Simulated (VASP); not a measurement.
# FeO: DFT+U run

FeO, R-3m (no. 166), 4 atoms in the cell. LDA, DFT+U; PAW potentials Fe, O (LDA set).

U: 5 eV on Fe d; Moments started: antiparallel; LDAUTYPE: 2.

## Input

INCAR:
```
ALGO = Normal
AMIX = 0.2
AMIX_MAG = 0.8
BMIX = 1E-4
BMIX_MAG = 1E-4
EDIFF = 1E-6
ENCUT = 700
GGA = CA
ISIF = 2
ISMEAR = 0
ISPIN = 2
LASPH = T
LCHARG = F
LDAU = T
LDAUJ = 0 0
LDAUL = 2 -1
LDAUPRINT = 1
LDAUTYPE = 2
LDAUU = 5 0
LMAXMIX = 4
LORBIT = 11
LREAL = F
LWAVE = F
MAGMOM = 4 -4 0 0
NELM = 200
PREC = Accurate
SIGMA = 0.05
VOSKOWN = 1
```

KPOINTS:
```
Automatic mesh
0
Gamma
  13 13 7
  0 0 0
```

POSCAR:
```
FeO
1.0
    3.0376418046      0.0000000000      0.0000000000
   -1.5188209023     -0.8768916568     -2.5195772846
    0.0000000000      5.2613499408      0.0000000000
Fe O
2 2
Direct
    0.0000000000      0.0000000000      0.0000000000
    0.5000000000      0.0000000000      0.5000000000
    0.2500000000      0.5000000000      0.7500000000
    0.7500000000      0.5000000000      0.2500000000
```

Commands:
```
cat potpaw_LDA.64/Fe/POTCAR potpaw_LDA.64/O/POTCAR > POTCAR
mpirun -np 4 vasp_std > vasp.out
```

## Result

- Gap (eV): 0.00
- Largest site moment (muB): 3.75

The moments started antiparallel.

Limits: The series keep one set of starting moments; where a partly filled shell comes out metallic, symmetry may have kept it evenly filled; a lower state with a gap may exist; the moments are antiparallel here, which needn't be the real order.

VASP 6.6.1 took 560 s on 4 cores (Intel Xeon Platinum 8259CL @ 2.50GHz (Skylake/Cascade Lake)), a shared host.
